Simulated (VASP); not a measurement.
# CdS (strained zincblende), PBE single-point calculation: the unnamed code's output and VASP's

```cif
data_structure
_symmetry_space_group_name_H-M 'P 1'
_symmetry_Int_Tables_number 1
_cell_length_a 4.3229
_cell_length_b 4.3229
_cell_length_c 4.3229
_cell_angle_alpha 60.000
_cell_angle_beta 60.000
_cell_angle_gamma 60.000
_cell_volume 57.12
loop_
_atom_site_label
_atom_site_type_symbol
_atom_site_fract_x
_atom_site_fract_y
_atom_site_fract_z
_atom_site_occupancy
Cd1 Cd 0.00000 0.00000 0.00000 1
S1 S 0.25000 0.25000 0.25000 1
```

The unnamed code printed

```
SCF 1 converged in 6 iterations: F = -9157.758984 eV  dr2 = 3.50e-10
  greatest PAW one-centre occupation: 1.000 electrons in one spin orbital (limit 2), on the Cd atom at site 0 (counted from 0), in its partial waves of l = 0
NSCF: frozen V_eff on 6 k-points
SCF converged after 6 iterations
Free energy (F): -9157.758984 eV
Harris-Foulkes:  -9157.758984 eV  (|F-HF|=3.71e-10)
Internal energy: -9157.758984 eV  (E = F + TS)
E sigma→0 (E₀):  -9157.758984 eV
Fermi energy:    5.508594 eV
--- Per-component energies (eV) ---
  E_band       = -546.615519
  E_kinetic    = 608.823706
  E_local      = -4218.427212  (includes V_loc(G=0)·N_el)
  E_nonlocal   = 62.306037
  E_hartree    = 1926.884002
  E_xc         = -272.335778
  E_vxc        = -306.970753  (∫ρ·V_xc dr)
  E_paw        = -4684.166813  (= ΣΔE_a)
  E_vpaw       = -546.114183  (= ΣTr[D̂ρ^β])
  E_aug_tail   = 0.000015  (compensation charges beyond the density's cutoff)
  E_ewald      = -2580.842942
  E_smearing   = -0.000000  (= −TS)
  E_closure    = 0.000000  (closes the sum)
  Σ components = -9157.758984   (vs F -9157.758984, Δ=0.00e0)
--- Forces (eV/Å), atoms counted from 1 ---
  atom   1  Cd     0.00000000    -0.00000000     0.00000000
  atom   2  S     -0.00000000    -0.00000000     0.00000000
  max |Σ_I F_I| component: 5.55e-17 eV/Å
--- Stress (GPa, compression-positive) ---
       -4.017094       0.000000      -0.000000
        0.000000      -4.017094       0.000000
       -0.000000       0.000000      -4.017094
  P = ⅓ Tr σ = -4.0171 GPa (-40.171 kbar)
--- Band table (eV; the first three rows and the last of 29) ---
  k-point 0: bands = ["-96.0387", "-57.1086", "-57.1086", "-57.1086", "-6.5254", "-2.2504", "-2.2504", "-2.2504", "-1.9376", "-1.9376", "5.0815", "5.0815", "5.0815", "5.9125", "11.5884", "11.5884", "11.5884"]
  k-point 1: bands = ["-96.0387", "-57.1087", "-57.1086", "-57.1086", "-6.4804", "-2.2353", "-2.2353", "-2.2040", "-1.9381", "-1.9381", "4.1393", "4.9898", "4.9898", "6.7390", "11.2951", "11.7525", "11.7525"]
  k-point 2: bands = ["-96.0387", "-57.1087", "-57.1086", "-57.1086", "-6.3716", "-2.2026", "-2.2026", "-2.0524", "-1.9343", "-1.9343", "2.9063", "4.7815", "4.7815", "7.5320", "11.1768", "12.0176", "12.0176"]
  k-point 28: bands = ["-96.0387", "-57.1088", "-57.1088", "-57.1087", "-6.1240", "-2.0879", "-2.0844", "-1.9627", "-1.9275", "-1.5055", "1.7986", "3.3540", "3.3751", "9.8804", "10.5103", "11.9924", "13.1016"]
```

The two codes use different PAW datasets and cutoffs. VASP's cell holds 18 valence electrons and the unnamed code's 26. The unnamed code's stress includes a Pulay correction; VASP's doesn't.

Question: What does VASP give for the same cell and level of theory?

Answer: gap between bands v and c 0.83 eV; least direct gap 0.83 eV; pressure -3.8 GPa.

From OUTCAR

```
k-points           NKPTS =     29   k-points in BZ     NKDIM =     29   number of bands    NBANDS=     16

   NELECT =      18.0000    total number of electrons

   dimension x,y,z NGX =    32 NGY =   32 NGZ =   32
   dimension x,y,z NGXF=    64 NGYF=   64 NGZF=   64

  energy-cutoff  :      520.00
  volume of cell :       57.12
      direct lattice vectors                 reciprocal lattice vectors
     0.000000000  3.056783437  3.056783437    -0.163570632  0.163570632  0.163570632
     3.056783437  0.000000000  3.056783437     0.163570632 -0.163570632  0.163570632
     3.056783437  3.056783437  0.000000000     0.163570632  0.163570632 -0.163570632

 k-points in reciprocal lattice and weights: KPOINTS created by Atomic Simulation Env
   0.00000000  0.00000000  0.00000000       0.002
   0.12500000  0.00000000  0.00000000       0.016
   0.25000000  0.00000000  0.00000000       0.016
   0.37500000  0.00000000  0.00000000       0.016
   0.50000000  0.00000000  0.00000000       0.008
   0.12500000  0.12500000  0.00000000       0.012
   0.25000000  0.12500000  0.00000000       0.047
   0.37500000  0.12500000  0.00000000       0.047
   ...

 E-fermi :   0.5967

 k-point     1 :       0.0000    0.0000    0.0000
  band No.  band energies     occupation
      1     -11.3921      2.00000
      2      -7.1182      2.00000
      3      -7.1182      2.00000
      4      -7.1182      2.00000
      5      -6.8059      2.00000
      6      -6.8059      2.00000
      7       0.2178      2.00000
      8       0.2178      2.00000
      9       0.2178      2.00000
     10       1.0479      0.00000
     11       6.7410      0.00000
     12       6.7410      0.00000
     13       6.7410      0.00000
     14      10.8765      0.00000
     15      11.4597      0.00000
     16      11.4597      0.00000

 k-point     2 :       0.1250    0.0000    0.0000
  band No.  band energies     occupation
      1     -11.3473      2.00000
      2      -7.1030      2.00000
      3      -7.1030      2.00000
      4      -7.0717      2.00000
      5      -6.8063      2.00000
      6      -6.8063      2.00000
      7      -0.7274      2.00000
      8       0.1259      2.00000
      9       0.1259      2.00000
     10       1.8768      0.00000
     11       6.4474      0.00000
     12       6.9060      0.00000
     13       6.9060      0.00000
     14      10.9160      0.00000
     15      10.9160      0.00000
     16      11.5462      0.00000

 k-point     3 :       0.2500    0.0000    0.0000
  band No.  band energies     occupation
      1     -11.2389      2.00000
      2      -7.0703      2.00000
      3      -7.0703      2.00000
      4      -6.9202      2.00000
      5      -6.8025      2.00000
      6      -6.8025      2.00000
      7      -1.9619      2.00000
      8      -0.0827      2.00000
      9      -0.0827      2.00000
     10       2.6692      0.00000
     11       6.3314      0.00000
     12       7.1713      0.00000
     13       7.1713      0.00000
     14      10.6884      0.00000
     15      10.6884      0.00000
     16      11.1738      0.00000

 k-point     4 :       0.3750    0.0000    0.0000
  band No.  band energies     occupation
      1     -11.1308      2.00000
      2      -7.0451      2.00000
      3      -7.0451      2.00000
      4      -6.7896      2.00000
      5      -6.7896      2.00000
      6      -6.6810      2.00000
      7      -2.9807      2.00000
      8      -0.2762      2.00000
      9      -0.2762      2.00000
     10       2.9517      0.00000
     11       6.8516      0.00000
     12       7.2124      0.00000
     13       7.2124      0.00000
     14      10.8165      0.00000
     15      11.4300      0.00000
     16      11.4300      0.00000

 k-point     5 :       0.5000    0.0000    0.0000
  band No.  band energies     occupation
      1     -11.0864      2.00000
      2      -7.0373      2.00000
      3      -7.0373      2.00000
      4      -6.7811      2.00000
      5      -6.7811      2.00000
      6      -6.5362      2.00000
      7      -3.4093      2.00000
      8      -0.3529      2.00000
      9      -0.3529      2.00000
     10       2.9835      0.00000
     11       7.1754      0.00000
     12       7.1754      0.00000
     13       7.2379      0.00000
     14      10.8767      0.00000
     15      12.4100      0.00000
     16      12.4100      0.00000

 k-point     6 :       0.1250    0.1250    0.0000
  band No.  band energies     occupation
      1     -11.3325      2.00000
      2      -7.0882      2.00000
      3      -7.0882      2.00000
      4      -7.0759      2.00000
      5      -6.8156      2.00000
      6      -6.7977      2.00000
      7      -0.7656      2.00000
      8      -0.0275      2.00000
      9      -0.0275      2.00000
     10       2.1468      0.00000
     11       6.0897      0.00000
     12       7.1128      0.00000
     13       7.1128      0.00000
     14       9.9714      0.00000
     15      11.5742      0.00000
     16      11.9941      0.00000

 ...

  Total       -1.3635681     -1.3635681     -1.3635681     -0.0000000     -0.0000000      0.0000000
  in kB      -38.2440080    -38.2440080    -38.2440080     -0.0000000     -0.0000000      0.0000000
  external PRESSURE =     -38.2440080 kB  Pullay stress =       0.0000000 kB

 POSITION                                       TOTAL-FORCE (eV/Angst)
 -----------------------------------------------------------------------------------
      0.00000      0.00000      0.00000        -0.000000     -0.000000     -0.000000
      1.52839      1.52839      1.52839         0.000000      0.000000      0.000000
 -----------------------------------------------------------------------------------
    total drift:                               -0.000001     -0.000001     -0.000000

  FREE ENERGIE OF THE ION-ELECTRON SYSTEM (eV)
  ---------------------------------------------------
  free  energy   TOTEN  =        -6.0859203608 eV

  energy  without entropy=       -6.0859203608  energy(sigma->0) =       -6.08592036
```

Timing: the PBE single point behind this (2 atoms in its input) took 16 s (wall time) on one MPI rank of Intel Xeon Platinum 8488C. Launch command: `mpirun -np 1 vasp_std`. The host was shared, so the time is rough.
